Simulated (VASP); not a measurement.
# C (Pm-3m) in VASP: notebook

The runs below take C through single point, with PBE.

Everything below comes from runs of VASP 6.6.1. Logs are shortened: lines on timing, memory, paths and dates and some standing lists are left out, and cuts for length are marked.

### 1 Starting point

The structure is cubic, space group Pm-3m (No. 221). The conventional cell has a = 1.776 Å, b = 1.776 Å, c = 1.776 Å, α = 90.00°, β = 90.00°, γ = 90.00°. C (site symmetry m-3m) has 6 C at 1.78 Å as nearest neighbours.

This isn't the form of C at room conditions, which is graphite.

### 2 Single point, PBE

Input file INCAR:

```
PREC     = Accurate       # precision mode
ENCUT    = 520            # plane-wave cutoff, eV
EDIFF    = 1E-6           # SCF threshold, eV
ISMEAR   = -1             # smearing method
SIGMA    = 0.03           # smearing width, eV
LREAL    = False          # projectors in reciprocal space
LASPH    = True           # aspherical terms in the spheres
NELM     = 100            # most SCF steps
ALGO     = Normal         # electronic algorithm
ISIF     = 2              # what is computed and relaxed
LWAVE    = False          # write WAVECAR
LCHARG   = False          # write CHGCAR
GGA      = PE             # functional
NBANDS   = 8              # bands
```

Input file KPOINTS:

```
Automatic mesh
0
Gamma
  15 15 15
```

Input file POSCAR:

```
C
1.0
    1.7755632117      0.0000000000      0.0000000000
    0.0000000000      1.7755632117      0.0000000000
    0.0000000000      0.0000000000      1.7755632117
C
1
Direct
    0.0000000000      0.0000000000      0.0000000000
```

Potentials or basis: VASP PAW PBE potentials, release 64 (C).

Command:

```
$ cat potpaw_PBE.64/C/POTCAR > POTCAR
$ mpirun -np 1 vasp_std > vasp.out
```

OUTCAR:

```text
PREC = Accurate
   ENCUT = 520
   EDIFF = 1E-6
   ISMEAR = -1
   LREAL = False
   LASPH = True
   NELM = 100
   ISIF = 2
   GGA = PE

 ion  position               nearest neighbor table
   1  0.000  0.000  0.000-

  LATTYP: Found a simple cubic cell.
 ALAT       =     1.7755632117

  Lattice vectors:

 A1 = (   1.7755632117,   0.0000000000,   0.0000000000)
 A2 = (   0.0000000000,   1.7755632117,   0.0000000000)
 A3 = (   0.0000000000,   0.0000000000,   1.7755632117)

Analysis of symmetry for initial positions (statically):
=====================================================================
 Subroutine PRICEL returns:
 Original cell was already a primitive cell.

 Routine SETGRP: Setting up the symmetry group for a
 simple cubic supercell.

 Subroutine GETGRP returns: Found 48 space group operations
 (whereof 48 operations were pure point group operations)
 out of a pool of 48 trial point group operations.

The static configuration has the point symmetry O_h .

Analysis of symmetry for dynamics (positions and initial velocities):
=====================================================================
 Subroutine PRICEL returns:
 Original cell was already a primitive cell.

 Routine SETGRP: Setting up the symmetry group for a
 simple cubic supercell.

 Subroutine GETGRP returns: Found 48 space group operations
 (whereof 48 operations were pure point group operations)
 out of a pool of 48 trial point group operations.

The dynamic configuration has the point symmetry O_h .

 Subroutine INISYM returns: Found 48 space group operations
 (whereof 48 operations are pure point group operations),
 and found     1 'primitive' translations

----------------------------------------------------------------------------------------

                                     Primitive cell

  volume of cell :       5.5977

  direct lattice vectors                    reciprocal lattice vectors
     1.775563212  0.000000000  0.000000000     0.563201576  0.000000000  0.000000000
     0.000000000  1.775563212  0.000000000     0.000000000  0.563201576  0.000000000
     0.000000000  0.000000000  1.775563212     0.000000000  0.000000000  0.563201576

  length of vectors
     1.775563212  1.775563212  1.775563212     0.563201576  0.563201576  0.563201576

  position of ions in fractional coordinates (direct lattice)
     0.000000000  0.000000000  0.000000000

  ion indices of the primitive-cell ions
   primitive index   ion index
                 1           1

----------------------------------------------------------------------------------------

 KPOINTS: Automatic mesh

Automatic generation of k-mesh.
 Grid dimensions read from file:
 generate k-points for:   15   15   15

 Generating k-lattice:

  Cartesian coordinates                     Fractional coordinates (reciprocal lattice)
     0.037546772  0.000000000  0.000000000     0.066666667  0.000000000  0.000000000
     0.000000000  0.037546772  0.000000000     0.000000000  0.066666667  0.000000000
     0.000000000  0.000000000  0.037546772     0.000000000  0.000000000  0.066666667

  Length of vectors
     0.037546772  0.037546772  0.037546772

  Shift w.r.t. Gamma in fractional coordinates (k-lattice)
     0.000000000  0.000000000  0.000000000

 Subroutine IBZKPT returns following result:
 ===========================================

 Found    120 irreducible k-points:

 Following reciprocal coordinates:
            Coordinates               Weight
  0.000000  0.000000  0.000000      1.000000
  0.066667  0.000000  0.000000      6.000000
  0.133333  0.000000  0.000000      6.000000
  0.200000  0.000000  0.000000      6.000000
  0.266667  0.000000  0.000000      6.000000
  0.333333  0.000000  0.000000      6.000000
[... 16 lines left out ...]
  0.266667  0.200000  0.000000     24.000000
  0.333333  0.200000  0.000000     24.000000
 [... further k-points ...]
   k-points           NKPTS =    120   k-points in BZ     NKDIM =    120   number of bands    NBANDS=      8
   number of dos      NEDOS =    301   number of ions     NIONS =      1
   total plane-waves  NPLWV =   2744
   dimension x,y,z NGX =    14 NGY =   14 NGZ =   14
   dimension x,y,z NGXF=    28 NGYF=   28 NGZF=   28
   ions per type =               1
   NGX,Y,Z   is equivalent  to a cutoff of  13.11, 13.11, 13.11 a.u.
   NGXF,Y,Z  is equivalent  to a cutoff of  26.22, 26.22, 26.22 a.u.
 SYSTEM =  unknown system
   PREC   = accura    normal or accurate (medium, high low for compatibility)
   ISTART =      0    job   : 0-new  1-cont  2-samecut
   ICHARG =      2    charge: 1-file 2-atom 10-const
   ISPIN  =      1    spin polarized calculation?
   LNONCOLLINEAR =      F non collinear calculations
   LSORBIT =      F    spin-orbit coupling
   LASPH  =      T    aspherical Exc in radial PAW
   ENCUT  =  520.0 eV  38.22 Ry    6.18 a.u.   3.30  3.30  3.30*2*pi/ulx,y,z
   NELM   =    100;   NELMIN=  2; NELMDL= -5     # of ELM steps
   EDIFF  = 0.1E-05   stopping-criterion for ELM
   LREAL  =      F    real-space projection
   EDIFFG = 0.1E-04   stopping-criterion for IOM
   NSW    =      0    number of steps for IOM
   IBRION =     -1    ionic relax: 0-MD 1-quasi-New 2-CG
   NFREE  =      0    steps in history (QN), initial steepest desc. (CG)
   ISIF   =      2    stress and relaxation
   ISYM   =      2    0-nonsym 1-usesym 2-fastsym
   POTIM  = 0.5000    time-step for ionic-motion
   TEBEG  =    0.0;   TEEND  =   0.0 temperature during run
   PSTRESS=    0.0 pullay stress
   NELECT =       4.0000    total number of electrons
   NUPDOWN=      -1.0000    fix difference up-down
   EMIN   =  10.00;   EMAX   =-10.00  energy-range for DOS
   EFERMI =   0.00;   METHOD = LEGACY
   ISMEAR =    -1;   SIGMA  =   0.03  broadening in eV -4-tet -1-fermi 0-gaus
   EFERMI_NEDOS =   21; number of points for ismear=-14 and -15
   IALGO  =     38    algorithm
   IMIX   =      4    mixing-type and parameters
     AMIX     =   0.40;   BMIX     =  1.00
     AMIX_MAG =   1.60;   BMIX_MAG =  1.00
  volume/ion in A,a.u.               =       5.60        37.78
  Fermi-wavevector in a.u.,A,eV,Ry     =   1.463610  2.765822 29.145776  2.142154
  Thomas-Fermi vector in A             =   2.579684
   LORBIT       =      0    0 simple, 1 ext, 2 COOP (PROOUT), +10 PAW based schemes
   GGA     = PE    functional components
   LHFCALC =     F    Hartree Fock is set to
   AEXX    =    0.0000 exact exchange contribution
   IVDW    =     0    specifies the selected vdW correction
   LEPSILON=     F    determine dielectric tensor
   LRPA    =     F    only Hartree local field effects (RPA)
 non-spin polarized calculation
  energy-cutoff  :      520.00
  volume of cell :        5.60
 maximum number of plane-waves:       159
 NGX is ok and might be reduce to    14
   NGX =  7   NGY =  7   NGZ =  7

 number of electron       4.0000000 magnetization

 Free energy of the ion-electron system (eV)
  ---------------------------------------------------
  ext. energy  EPLUGINS =         0.00000000
  ---------------------------------------------------
  free energy    TOTEN  =        -6.46588247 eV

  energy without entropy =       -6.46448049  energy(sigma->0) =       -6.46518148

 E-fermi :  10.6591     XC(G=0): -13.8109

 val. band max:       10.6393882235   @ k =   0.2667   0.2667   0.2000
 cond. band min:      10.6762332123   @ k =   0.4667   0.4000   0.2000
 fundamental gap:      0.0368449888
 Fermi energy:        10.6591359448

 k-point     1 :       0.0000    0.0000    0.0000
  band No.  band energies     occupation
      1     -11.2638      2.00000
      2      20.1026      0.00000
      3      20.1026      0.00000
      4      20.1026      0.00000
      5      36.2702      0.00000
      6      36.2702      0.00000
      7      41.8106      0.00000
      8      66.6895      0.00000

 k-point     2 :       0.0667    0.0000    0.0000
  band No.  band energies     occupation
      1     -11.0901      2.00000
      2      18.8473      0.00000
      3      20.2169      0.00000
      4      20.2169      0.00000
      5      36.4655      0.00000
      6      37.6258      0.00000
      7      41.8094      0.00000
      8      65.5890      0.00000

 k-point     3 :       0.1333    0.0000    0.0000
  band No.  band energies     occupation
      1     -10.5687      2.00000
      2      15.9560      0.00000
      3      20.5550      0.00000
      4      20.5550      0.00000
      5      37.0478      0.00000
      6      40.4115      0.00000
      7      42.1520      0.00000
      8      62.8591      0.00000

 k-point     4 :       0.2000    0.0000    0.0000
  band No.  band energies     occupation
      1      -9.7011      2.00000
      2      12.5162      0.00000
      3      21.0817      0.00000
      4      21.0817      0.00000
      5      38.0049      0.00000
      6      41.0990      0.00000
      7      45.0657      0.00000
      8      59.5040      0.00000

 k-point     5 :       0.2667    0.0000    0.0000
  band No.  band energies     occupation
      1      -8.4897      2.00000
      2       9.0220      2.00000
      3      21.7353      0.00000
      4      21.7353      0.00000
      5      39.3083      0.00000
      6      40.9403      0.00000
      7      48.4074      0.00000
      8      56.2472      0.00000

 k-point     6 :       0.3333    0.0000    0.0000
  band No.  band energies     occupation
      1      -6.9385      2.00000
      2       5.6726      2.00000
      3      22.4190      0.00000
      4      22.4190      0.00000
      5      40.7139      0.00000
      6      40.8908      0.00000
      7      50.8517      0.00000
      8      53.4808      0.00000

 k-point     7 :       0.4000    0.0000    0.0000
  band No.  band energies     occupation
      1      -5.0536      2.00000
      2       2.5585      2.00000
      3      23.0049      0.00000
      4      23.0049      0.00000
      5      40.5176      0.00000
      6      42.5758      0.00000
      7      51.4642      0.00000
      8      51.4642      0.00000
[... 133 lines left out ...]
 k-point    20 :       0.4000    0.1333    0.0000
  band No.  band energies     occupation
      1      -4.3951      2.00000
      2       3.1436      2.00000
      3      20.0525      0.00000
      4      23.4006      0.00000
      5      36.2926      0.00000
      6      45.0861      0.00000
      7      50.2194      0.00000
      8      52.2129      0.00000

 k-point    21 :       0.4667    0.1333    0.0000
  band No.  band energies     occupation
      1      -2.2226      2.00000
      2       0.3686      2.00000
      3      20.5499      0.00000
      4      23.7338      0.00000
      5      35.5090      0.00000
      6      46.6962      0.00000
      7      48.5753      0.00000
      8      51.1782      0.00000

 k-point    22 :       0.2000    0.2000    0.0000
  band No.  band energies     occupation
      1      -8.1542      2.00000
      2      12.1711      0.00000
      3      15.7420      0.00000
      4      22.0253      0.00000
      5      38.6415      0.00000
      6      42.6616      0.00000
      7      48.3974      0.00000
      8      55.2861      0.00000

 k-point    23 :       0.2667    0.2000    0.0000
  band No.  band energies     occupation
      1      -6.9581      2.00000
      2       9.7731      2.00000
      3      15.7036      0.00000
      4      22.6498      0.00000
      5      36.5637      0.00000
      6      43.9500      0.00000
      7      50.6789      0.00000
      8      54.2867      0.00000

 k-point    24 :       0.3333    0.2000    0.0000
  band No.  band energies     occupation
      1      -5.4298      2.00000
      2       6.7764      2.00000
      3      16.4879      0.00000
      4      23.2989      0.00000
      5      34.3617      0.00000
      6      45.2559      0.00000
      7      52.2571      0.00000
      8      53.1089      0.00000

 [... further k-points ...]

------------------------ aborting loop because EDIFF is reached ----------------------------------------

  FORCE on cell =-STRESS in cart. coord.  units (eV):
  Direction    XX          YY          ZZ          XY          YZ          ZX
  --------------------------------------------------------------------------------------
  -------------------------------------------------------------------------------------
  Total        0.0041571      0.0041571      0.0041571     -0.0000000     -0.0000000      0.0000000
  in kB        1.1898531      1.1898531      1.1898531     -0.0000000     -0.0000000      0.0000000
  external PRESSURE =       1.1898531 kB  Pullay stress =       0.0000000 kB

 VOLUME and BASIS-vectors are now :
 -----------------------------------------------------------------------------
  energy-cutoff  :      520.00
  volume of cell :        5.60
      direct lattice vectors                 reciprocal lattice vectors
     1.775563212  0.000000000  0.000000000     0.563201576  0.000000000  0.000000000
     0.000000000  1.775563212  0.000000000     0.000000000  0.563201576  0.000000000
     0.000000000  0.000000000  1.775563212     0.000000000  0.000000000  0.563201576

 POSITION                                       TOTAL-FORCE (eV/Angst)
 -----------------------------------------------------------------------------------
      0.00000      0.00000      0.00000         0.000000      0.000000      0.000000
 -----------------------------------------------------------------------------------
    total drift:                               -0.000000     -0.000000     -0.000000

  FREE ENERGIE OF THE ION-ELECTRON SYSTEM (eV)
  ---------------------------------------------------
  free  energy   TOTEN  =        -6.4658824692 eV

  energy  without entropy=       -6.4644804903  energy(sigma->0) =       -6.46518148
```

Wall time 1.5 s (1 thread of Intel Xeon 6975P-C (Granite Rapids), shared host); peak memory 0.1 GiB.

Results:

```
Free energy            : -6.4659 eV
Pressure               : 0.1 GPa
Band gap on the k mesh : none (metal or under the smearing width)
```

### 3 Single point, PBE (volume scaled by 1.04)

Input file INCAR:

```
SYSTEM = C
ALGO = Normal
EDIFF = 1E-6
ENCUT = 520
GGA = PE
ISIF = 2
ISMEAR = -1
LASPH = .TRUE.
LCHARG = .FALSE.
LREAL = .FALSE.
LWAVE = .FALSE.
NBANDS = 8
NELM = 100
PREC = Accurate
SIGMA = 0.03
```

Input file KPOINTS:

```
k-points
0
G
  15 15 15
  0 0 0
```

Input file POSCAR:

```
C
1.0
    1.7989285650      0.0000000000      0.0000000000
    0.0000000000      1.7989285650      0.0000000000
    0.0000000000      0.0000000000      1.7989285650
C
1
Direct
    0.0000000000      0.0000000000      0.0000000000
```

Potentials or basis: VASP PAW PBE potentials, release 64 (C).

Command:

```
$ cat potpaw_PBE.64/C/POTCAR > POTCAR
$ mpirun -np 1 vasp_std > vasp.out
```

OUTCAR:

```text
SYSTEM = C
   EDIFF = 1E-6
   ENCUT = 520
   GGA = PE
   ISIF = 2
   ISMEAR = -1
   LASPH = .TRUE.
   LREAL = .FALSE.
   NELM = 100
   PREC = Accurate

 ion  position               nearest neighbor table
   1  0.000  0.000  0.000-

  LATTYP: Found a simple cubic cell.
 ALAT       =     1.7989285650

  Lattice vectors:

 A1 = (   1.7989285650,   0.0000000000,   0.0000000000)
 A2 = (   0.0000000000,   1.7989285650,   0.0000000000)
 A3 = (   0.0000000000,   0.0000000000,   1.7989285650)

Analysis of symmetry for initial positions (statically):
=====================================================================
 Subroutine PRICEL returns:
 Original cell was already a primitive cell.

 Routine SETGRP: Setting up the symmetry group for a
 simple cubic supercell.

 Subroutine GETGRP returns: Found 48 space group operations
 (whereof 48 operations were pure point group operations)
 out of a pool of 48 trial point group operations.

The static configuration has the point symmetry O_h .

[... 160 lines left out ...]

 val. band max:        9.9934647685   @ k =   0.4000   0.4000   0.1333
 cond. band min:      10.0934630683   @ k =   0.2667   0.2667   0.2000
 fundamental gap:      0.0999982998
 Fermi energy:         9.9938247084

 k-point     1 :       0.0000    0.0000    0.0000
  band No.  band energies     occupation
      1     -11.2896      2.00000
      2      19.1806      0.00000
      3      19.1806      0.00000
      4      19.1806      0.00000
      5      35.2751      0.00000
      6      35.2751      0.00000
      7      40.2337      0.00000
      8      64.6970      0.00000
[... 243 lines left out ...]
 k-point    24 :       0.3333    0.2000    0.0000
  band No.  band energies     occupation
      1      -5.6041      2.00000
      2       6.3185      2.00000
      3      15.6595      0.00000
      4      22.2366      0.00000
      5      33.2984      0.00000
      6      43.8797      0.00000
      7      50.5441      0.00000
      8      51.5537      0.00000

 [... further k-points ...]

------------------------ aborting loop because EDIFF is reached ----------------------------------------

  FORCE on cell =-STRESS in cart. coord.  units (eV):
  Direction    XX          YY          ZZ          XY          YZ          ZX
  --------------------------------------------------------------------------------------
  -------------------------------------------------------------------------------------
  Total       -0.4035211     -0.4035211     -0.4035211      0.0000000      0.0000000      0.0000000
  in kB     -111.0542281   -111.0542281   -111.0542281      0.0000000      0.0000000      0.0000000
  external PRESSURE =    -111.0542281 kB  Pullay stress =       0.0000000 kB

 VOLUME and BASIS-vectors are now :
 -----------------------------------------------------------------------------
  energy-cutoff  :      520.00
  volume of cell :        5.82
      direct lattice vectors                 reciprocal lattice vectors
     1.798928565  0.000000000  0.000000000     0.555886442  0.000000000  0.000000000
     0.000000000  1.798928565  0.000000000     0.000000000  0.555886442  0.000000000
     0.000000000  0.000000000  1.798928565     0.000000000  0.000000000  0.555886442

 POSITION                                       TOTAL-FORCE (eV/Angst)
 -----------------------------------------------------------------------------------
      0.00000      0.00000      0.00000         0.000000      0.000000      0.000000
 -----------------------------------------------------------------------------------
    total drift:                               -0.000000     -0.000000     -0.000000

  FREE ENERGIE OF THE ION-ELECTRON SYSTEM (eV)
  ---------------------------------------------------
  free  energy   TOTEN  =        -6.4582634223 eV

  energy  without entropy=       -6.4570113286  energy(sigma->0) =       -6.45763738
```

OSZICAR:

```text
N       E                     dE             d eps       ncg     rms          rms(c)
DAV:   1    -0.490429035722E+01   -0.49043E+01   -0.25777E+03  2136   0.494E+02
DAV:   2    -0.645710243931E+01   -0.15528E+01   -0.14793E+01  2480   0.294E+01
DAV:   3    -0.646129583349E+01   -0.41934E-02   -0.41531E-02  2224   0.152E+00
DAV:   4    -0.646129689072E+01   -0.10572E-05   -0.10566E-05  2928   0.212E-02
DAV:   5    -0.646129689133E+01   -0.60845E-09   -0.22507E-09  2216   0.125E-04    0.178E+00
DAV:   6    -0.645633832349E+01    0.49586E-02   -0.79216E-03  2040   0.582E-01    0.111E+00
DAV:   7    -0.645815237724E+01   -0.18141E-02   -0.12236E-02  2040   0.787E-01    0.116E-01
DAV:   8    -0.645826385641E+01   -0.11148E-03   -0.22374E-04  2128   0.112E-01    0.196E-02
DAV:   9    -0.645826282995E+01    0.10265E-05   -0.16009E-05  2400   0.270E-02    0.778E-03
DAV:  10    -0.645826342227E+01   -0.59231E-06   -0.48236E-07  2240   0.563E-03
   1 F= -.64582634E+01 E0= -.64576374E+01  d E =-.125209E-02
```

Run time: 1.5 s. Hardware: 1 thread of Intel Xeon 6975P-C (Granite Rapids), shared host; peak memory 0.1 GiB.

What came out:

| Quantity | Value |
| --- | --- |
| Free energy | -6.4583 eV |
| Pressure | -11.1 GPa |
| Band gap on the k mesh | none (metal or under the smearing width) |
